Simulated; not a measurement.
This guess for Ti₅WN₆ is about to be relaxed.

```
Ti W N
1.0
     3.28473    0.00000    0.00000
    -1.64236    2.84466    0.00000
     0.00000    0.00000   16.09182
Ti W N
5 1 6
Direct
  0.66667 0.33333 0.66667
  0.33333 0.66667 0.33333
  0.66667 0.33333 0.16667
  0.00000 0.00000 0.00000
  0.33333 0.66667 0.83333
  0.00000 0.00000 0.50000
  0.33333 0.66667 0.58333
  0.66667 0.33333 0.41667
  0.00000 0.00000 0.25000
  0.33333 0.66667 0.08333
  0.66667 0.33333 0.91667
  0.00000 0.00000 0.75000
```

Method: DFT PBE, scalar-relativistic, plane waves, PAW. Cutoff 420 eV, Gaussian smearing, Γ-centred meshes. Cell and atoms relax first on a coarse mesh and then on a finer one. In between, the cell is made exact in the group found at 0.06 Å. In metals the finer mesh still leaves noise of several meV/atom or more. The steps can't lower the symmetry of their start, moments included. Collinear spin, starting moments -1 1 1 -1 1 0 0 0 0 0 0 0 μB in the order of the atoms; they died out on the coarse mesh, so the last step has no spin.

A guess keeps its type if space group and coordination stay and the shape of the cell changes little (axis ratios within about 15 %, angles within 6°); the volume may change.

Question: Will the relaxed cell still be of the starting type?

Answer: It keeps its type. The symmetry stays P-3m1 (No. 164). The volume per atom shrinks by 22.7 %, from 12.5 to 9.7 Å³. The shortest distance goes from 2.32 Å (Ti–N and W–N) to 2.10 Å (Ti–N). The ratio c/a of the conventional cell changes by a factor of 1.02. Counting neighbours within 15 % of an atom's shortest distance, the start has N 6, Ti 6, W 6 and the end N 6, Ti 6, W 6.

Formation energies are uncorrected and refer to the elements' standard structures at the same level (N₂ as a molecule).

Question: At what energy does it end?

Answer: −1.41 eV/atom. It lies below the elements, which doesn't yet make it stable against other compounds or structures.

The last run used a 12×12×4 mesh (in the run's order of axes) for its 12-atom cell and Gaussian smearing of 0.10 eV. Spin–orbit coupling, which can matter for W, is left out. A later test with randomly moved atoms came back to the same energy, though modes that don't fit the test's cell weren't probed.

Wall time of the runs with 12 atoms in the input, where recorded: PBE single point, 15 s; PBE cell relaxation (2 runs), 61 to 64 s each. They ran on 4 threads of Arm Neoverse V1. Launch command: `dft run input.yaml --threads 4 --pin off --max-ram 8192MiB --backend cpu --events-out ev --progress --plain --runs-dir out`. This isn't a like-for-like benchmark. The hosts were shared with other jobs. The program was a development build.
